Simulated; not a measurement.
The calculation used DFT PBE, scalar-relativistic, plane waves, PAW. All cells share a 420 eV cutoff and Γ-centred k meshes spaced at most about 0.3 Å⁻¹ (about 0.25 or finer for metals, 2π included). No spin polarisation.

Temperature and zero-point effects are left out.

Compare these two cells of Zr₃TiSi₈, each relaxed at this level.

A.

```
Zr Ti Si
1.0
     4.30156   -4.44626    0.00000
     4.30156    4.44626    0.00000
     0.00000    0.00000    5.03941
Zr Ti Si
3 1 8
Direct
  0.00000 0.50000 0.74848
  0.50000 0.00000 0.25152
  0.00000 0.00000 0.50000
  0.50000 0.50000 0.00000
  0.83553 0.34764 0.24490
  0.34764 0.83553 0.75510
  0.16447 0.65236 0.24490
  0.65236 0.16447 0.75510
  0.65286 0.65286 0.50000
  0.16103 0.16103 0.00000
  0.34714 0.34714 0.50000
  0.83897 0.83897 0.00000
```

B.

```
Zr Ti Si
1.0
     2.52146   -4.44665    0.00000
     2.52146    4.44665    0.00000
     0.00000    0.00000    8.60974
Zr Ti Si
3 1 8
Cartesian
  1.2607 2.2233 2.1348
  1.2607 -2.2233 6.4750
  2.5215 0.0000 4.3049
  0.0000 0.0000 0.0000
  1.2607 2.2233 5.1221
  1.2607 -2.2233 0.7733
  1.2607 2.2233 7.8365
  1.2607 -2.2233 3.4876
  2.5215 0.0000 7.3004
  0.0000 0.0000 2.9165
  2.5215 0.0000 1.3093
  0.0000 0.0000 5.6933
```

**Question.** Which placement of the atoms is lower in energy, and by how much?

**Answer.** They are level within the accuracy (4 meV/atom apart, with A the lower in these runs). The two share one framework of sites and differ in which element sits where. A has space group C222 (No. 21), 16.1 Å³/atom and no gap on its mesh; B has space group C222 (No. 21), 16.1 Å³/atom and no gap. Counting Si atoms around Ti and Zr (those within 1.25 times the shortest such distance or 1.15 times the sum of covalent radii, 1.27 where that leaves under three), A and B both have Zr 10, Ti 10. Both come from invented guesses. Shaken at random and relaxed again, A came back. Shaken at random and relaxed again, B came back. The lowest form computed isn't among them: it has space group Amm2 (No. 38), 16.2 Å³/atom and lies 80 meV/atom below the best shown. Checks on A: no imaginary mode at Γ (other wave vectors untested). Checks on B: no imaginary mode at Γ (other wave vectors untested).

For metals, differences of a few meV/atom aren't resolved.
